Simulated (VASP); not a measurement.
Crystal: WCl5.

```
CELL_PARAMETERS angstrom
7.56827 -0.04825 0.13316
-3.82592 6.98822 0.00913
0.14588 0.09577 8.39874
ATOMIC_POSITIONS crystal
W 0.32733 0.66687 0.25099
W 0.66673 0.35126 0.73749
Cl 0.68393 0.83164 0.24218
Cl 0.16531 0.84404 0.26655
Cl 0.17366 0.33644 0.24181
Cl 0.35115 0.66142 0.53971
Cl 0.34240 0.68170 0.96087
Cl 0.87760 0.68676 0.73403
Cl 0.86240 0.18653 0.73912
Cl 0.32206 0.15231 0.75148
Cl 0.67789 0.35201 0.46509
Cl 0.66251 0.34575 0.00539
```

The cell was built by a generator and needn't be a form met in nature.

- Program: VASP 6.6.1
- Task: relaxation of cell and atoms
- Functional: PBE
- Potentials or basis: VASP PAW PBE potentials, release 64 (W_sv, Cl)
- Cutoff: 520 eV
- k mesh: 4 × 4 × 3
- Occupations: gaussian, width 0.15 eV
- Spin: no spin polarisation

At the start: pressure -3.0 GPa; volume 36.87 Å³/atom.

**Question.** Where does the relaxation end?

**Answer.** Over 39 steps the energy falls by 71.9 meV/atom; space group P1 (No. 1, to 0.05 Å).

Step by step:
```
step  energy change (eV)  largest force (eV/Å)  pressure (GPa)  volume (Å³)
   1              0.0000                2.1855           -3.00       442.46
   2             -0.2773                2.8021            4.31       399.68
   3             -0.6639                1.1842            0.64       416.66
   4             -0.7642                0.6201           -0.06       420.90
   5             -0.7648                0.5240           -0.02       420.59
   6             -0.8072                0.2913           -0.08       421.90
   7             -0.8072                0.2979           -0.07       421.92
   8             -0.8175                0.1819            0.24       421.29
   9             -0.8184                0.2236            0.34       421.09
  10             -0.8261                0.1808            0.25       422.44
  11             -0.8380                0.1504           -0.02       426.52
  12             -0.8383                0.1722           -0.08       427.35
  13             -0.8413                0.0879            0.03       427.86
  14             -0.8414                0.1038            0.06       427.94
  15             -0.8413                0.1419            0.09       428.11
  16             -0.8414                0.1241            0.06       428.00
  17             -0.8434                0.0891            0.08       428.78
  18             -0.8445                0.0985            0.11       429.39
  19             -0.8452                0.2166            0.14       430.63
  20             -0.8462                0.2012            0.14       431.17
  21             -0.8488                0.1625            0.09       432.77
  22             -0.8521                0.1817           -0.02       435.99
  23             -0.8526                0.1938           -0.06       437.50
  24             -0.8542                0.0946           -0.02       437.67
  25             -0.8552                0.1290            0.07       437.98
  26             -0.8564                0.1173            0.08       438.43
  27             -0.8588                0.1360            0.08       439.77
  28             -0.8591                0.1436            0.09       440.27
  29             -0.8606                0.0674           -0.02       441.23
  30             -0.8607                0.0751           -0.02       441.40
  31             -0.8612                0.0531           -0.01       441.47
  32             -0.8614                0.0876            0.01       441.59
  33             -0.8617                0.0602            0.03       441.70
  34             -0.8619                0.0637            0.03       441.91
  35             -0.8621                0.0440            0.02       442.21
  36             -0.8622                0.0583           -0.05       442.69
  37             -0.8622                0.0550           -0.05       442.54
  38             -0.8622                0.0486           -0.03       442.38
  39             -0.8624                0.0224            0.00       442.28
```

Final structure:
```xyz
12
Lattice="7.6969 -0.0714 0.1181 -3.9128 6.8480 -0.0049 0.1300 0.0664 8.4382" Properties=species:S:1:pos:R:3 pbc="T T T"
W     0.0324    4.5909    2.1442
W     3.9598    2.3596    6.3169
Cl    1.9857    5.6890    2.0872
Cl   -1.8919    5.7333    2.2599
Cl   -0.0002    2.3520    2.0900
Cl    0.1390    4.5369    4.4628
Cl    0.0658    4.7188    8.2664
Cl    3.9808    4.6007    6.2960
Cl    5.9025    1.2473    6.3198
Cl    2.0277    1.2202    6.3311
Cl    3.9407    2.3425    3.9986
Cl    3.8251    2.3166    0.1974
```

Cost: the PBE cell relaxation behind this (12 atoms in its input) needed 26 min of wall time on 8 MPI ranks of Intel Xeon Platinum 8488C (Sapphire Rapids). Launch command: `mpirun -np 8 vasp_std > vasp.out`. The host was shared, so the time is rough.
